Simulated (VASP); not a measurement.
**AgBr in VASP 6.6.1, single-point calculation**

INCAR

```
LDAU = .TRUE.
NELM = 120
LREAL = .FALSE.
PREC = Accurate
LDAUL = 2 -1
SIGMA = 0.02
LDAUTYPE = 2
LDAUJ = 0 0
LCHARG = .FALSE.
ISIF = 2
LDAUU = 8.0 0
NSW = 0
IBRION = -1
GGA = PE
EDIFF = 1E-7
ENCUT = 520
ISMEAR = -1
LASPH = .TRUE.
LWAVE = .FALSE.
NBANDS = 10
LMAXMIX = 4
```

KPOINTS

```
KPOINTS created by Atomic Simulation Environment
0
Gamma
8 8 8
0 0 0
```

POSCAR

```
Ag Br
 1.0000000000000000
    -0.0000000000000000    2.8927333558758450    2.8927333558758450
     2.8927333558758450   -0.0000000000000000    2.8927333558758450
     2.8927333558758450    2.8927333558758450    0.0000000000000000
 Ag  Br
   1   1
Cartesian
 -0.0000000000000000 -0.0000000000000000 -0.0000000000000000
  2.8927333558758446  2.8927333558758446  2.8927333558758446
```

The recommended PBE PAW datasets give the neutral cell 18 valence electrons.

Command

```
mpirun -np 1 vasp_std
```

Problem. Predict the outcome of this run.

Solution. It converged. Results: gap between bands v and c on the k mesh 1.89 eV; least direct gap on the k mesh 2.75 eV; pressure 0.6 GPa. Band v is the last that the valence electrons fill when counted band by band, and c is the next.

OSZICAR

```
N       E                     dE             d eps       ncg     rms          rms(c)
DAV:   1     0.107752179526E+03    0.10775E+03   -0.91345E+03   604   0.161E+03
DAV:   2     0.170256074867E+01   -0.10605E+03   -0.10361E+03   706   0.287E+02
DAV:   3    -0.320260961206E+01   -0.49052E+01   -0.48984E+01   614   0.656E+01
DAV:   4    -0.325266803886E+01   -0.50058E-01   -0.50006E-01   626   0.706E+00
DAV:   5    -0.325325279780E+01   -0.58476E-03   -0.58472E-03   614   0.733E-01    0.558E+00
DAV:   6    -0.325507073586E+01   -0.18179E-02   -0.98917E-02   620   0.421E+00    0.364E+00
DAV:   7    -0.328224489797E+01   -0.27174E-01   -0.82074E-02   602   0.341E+00    0.701E-01
DAV:   8    -0.328375421173E+01   -0.15093E-02   -0.67772E-03   586   0.909E-01    0.171E-01
DAV:   9    -0.328410992749E+01   -0.35572E-03   -0.64584E-04   606   0.277E-01    0.436E-02
DAV:  10    -0.328418068688E+01   -0.70759E-04   -0.60541E-05   598   0.993E-02    0.278E-02
DAV:  11    -0.328419714534E+01   -0.16458E-04   -0.22441E-05   594   0.496E-02    0.283E-03
DAV:  12    -0.328419751677E+01   -0.37144E-06   -0.12834E-06   620   0.136E-02    0.108E-03
DAV:  13    -0.328419761475E+01   -0.97977E-07   -0.21514E-07   560   0.593E-03
   1 F= -.32841976E+01 E0= -.32841976E+01  d E =-.191735E-10
```

Standard output (part)

```
POSCAR found type information on POSCAR AgBr
 POSCAR found :  2 types and       2 ions
 LDA part: xc-table for (Slater+PW92), standard interpolation
 POSCAR, INCAR and KPOINTS ok, starting setup
 WAVECAR not read
 entering main loop
```

On sound settings PBE gives a gap of 0.68 eV on its mesh and a pressure of 1.1 GPa for the intended cell.

Time and hardware: the VASP run behind this (2 atoms in its input) took 6.9 s of wall time on one MPI rank of Intel Xeon 6975P-C. The host was shared with other jobs.
